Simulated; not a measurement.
Method: DFT PBE, scalar-relativistic, plane waves, PAW. Each cell gets a short relaxation within its symmetry: 420 eV, a coarse mesh through Γ, smearing of 0.2 eV, at most 16 steps to 0.08 eV/Å and 0.8 GPa. No spin polarisation. Energies are free energies per atom, good to about 0.1 eV/atom between metallic cells, end volumes are rough, and groups of ends are read at 0.1 Å.

The elements of Al₄C₃ can share one set of fixed sites in R-3m (No. 166) in more than one way. Two unrelaxed cells with guessed sizes:

First order: Al on 9d and 3b; C on 9e.

```cif
data_structure
_symmetry_space_group_name_H-M 'R-3m:H'
_symmetry_Int_Tables_number 166
_cell_length_a 5.2332
_cell_length_b 5.2332
_cell_length_c 14.2707
_cell_angle_alpha 90.000
_cell_angle_beta 90.000
_cell_angle_gamma 120.000
_cell_volume 338.47
loop_
_atom_site_label
_atom_site_type_symbol
_atom_site_symmetry_multiplicity
_atom_site_Wyckoff_symbol
_atom_site_fract_x
_atom_site_fract_y
_atom_site_fract_z
_atom_site_occupancy
Al1 Al 9 d 0.16667 0.33333 0.83333 1
Al2 Al 3 b 0.66667 0.33333 0.83333 1
C1 C 9 e 0.50000 0.00000 0.00000 1
```

Second order: Al on 3b and 9e; C on 9d.

```cif
data_structure
_symmetry_space_group_name_H-M 'R-3m:H'
_symmetry_Int_Tables_number 166
_cell_length_a 5.4262
_cell_length_b 5.4262
_cell_length_c 14.6436
_cell_angle_alpha 90.000
_cell_angle_beta 90.000
_cell_angle_gamma 120.000
_cell_volume 373.39
loop_
_atom_site_label
_atom_site_type_symbol
_atom_site_symmetry_multiplicity
_atom_site_Wyckoff_symbol
_atom_site_fract_x
_atom_site_fract_y
_atom_site_fract_z
_atom_site_occupancy
Al1 Al 3 b 0.33333 0.66667 0.16667 1
Al2 Al 9 e 0.50000 0.00000 0.00000 1
C1 C 9 d 0.83333 0.66667 0.16667 1
```

Question: Which order of the elements ends lower, and by how much?

Answer: The first ends lower, by about 1.26 eV/atom. Both keep their space group. The first ends at 10.8 Å³/atom with a = 5.921 Å, c = 7.474 Å. Around Al on a site of symmetry 2/m lie 4 C at 2.11 Å; Al on a site of symmetry -3m is surrounded by 6 C at 2.11 Å; C has 6 Al at 2.11 Å. The second ends at 12.4 Å³/atom with a = 5.338 Å, c = 10.547 Å. Al on a site of symmetry -3m is surrounded by 6 Al at 2.34 Å and 6 C at 2.67 Å; around Al on a site of symmetry 2/m lie 2 Al at 2.34 Å, 4 C at 2.34 Å and 4 Al at 2.67 Å; around C lie 4 Al at 2.34 Å, 2 Al at 2.67 Å and 4 C at 2.67 Å. The lowest end of the whole screen lies 0.24 eV/atom under the better of the two.

Both are trial structures, held by their symmetry.

Of two of the runs behind this (PBE cell relaxation; inputs of 7 atoms), the shorter needed 48 s of wall time and the longer 72 s, on one thread of Intel Xeon at 2.7 GHz. Launch command: `dft run input.yaml --threads 1 --pin off --max-ram 2560MiB --backend cpu --events-out ev --progress --plain --runs-dir out`. The hosts were shared, so the times are rough. The program was a development build.
